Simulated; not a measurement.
Method: DFT PBE, scalar-relativistic, plane waves, PAW. All cells share a 420 eV cutoff and Γ-centred k meshes spaced at most about 0.3 Å⁻¹ (2π included). No spin polarisation in the final relaxations.

These are static total energies at zero pressure. All come from trial cells, and lower structures may exist.

Question: Order these relaxed structures of SiGe3C4 by energy, lowest first, with the energy over the lowest of them.
1.

```
Si Ge C
1.0
     4.54902    0.00000    0.00000
     0.00000    4.54902    0.00000
     0.00000    0.00000    4.54902
Si Ge C
1 3 4
Direct
  0.50000 0.50000 0.50000
  0.00000 0.50000 0.00000
  0.00000 0.00000 0.50000
  0.50000 0.00000 0.00000
  0.25731 0.74269 0.74269
  0.25731 0.25731 0.25731
  0.74269 0.74269 0.25731
  0.74269 0.25731 0.74269
```

2.

```
Si Ge C
1.0
     3.20897    0.00000    0.00000
    -1.60448    2.77905    0.00000
     0.00000    0.00000   10.56269
Si Ge C
1 3 4
Direct
  0.66667 0.33333 0.75342
  0.33333 0.66667 0.99865
  0.33333 0.66667 0.50608
  0.66667 0.33333 0.25217
  0.33333 0.66667 0.18793
  0.33333 0.66667 0.69691
  0.66667 0.33333 0.44155
  0.66667 0.33333 0.93330
```

Answer: 1 (0 meV/atom), 2 (12 meV/atom). Forms: 1 Si and Ge ordered on zinc blende sites, P-43m; 2 Si and Ge ordered on wurtzite sites, P3m1. Counting C atoms around Ge and Si (those within 1.25 times the shortest such distance or 1.15 times the sum of covalent radii): cell 1 has Si 4, Ge 4; cell 2 has Si 4, Ge 4. Even the lowest lies +0.29 eV/atom against the elements.

Cells relaxed within their symmetry can be saddle points. Some structure types and database cells were kept out of the candidates from the start, so a known form may be missing.

Cost: of two of the runs behind this (PBE cell relaxation; inputs of 8 atoms), the shorter took 23 s of wall time and the longer 74 s, on one thread of AMD EPYC 7R43 (Zen 3). Launch command: `dft run input.yaml --threads 1 --pin off --max-ram 2560MiB --backend cpu --events-out ev --progress --plain --runs-dir out`. The hosts were shared with other jobs. The program was a development build.
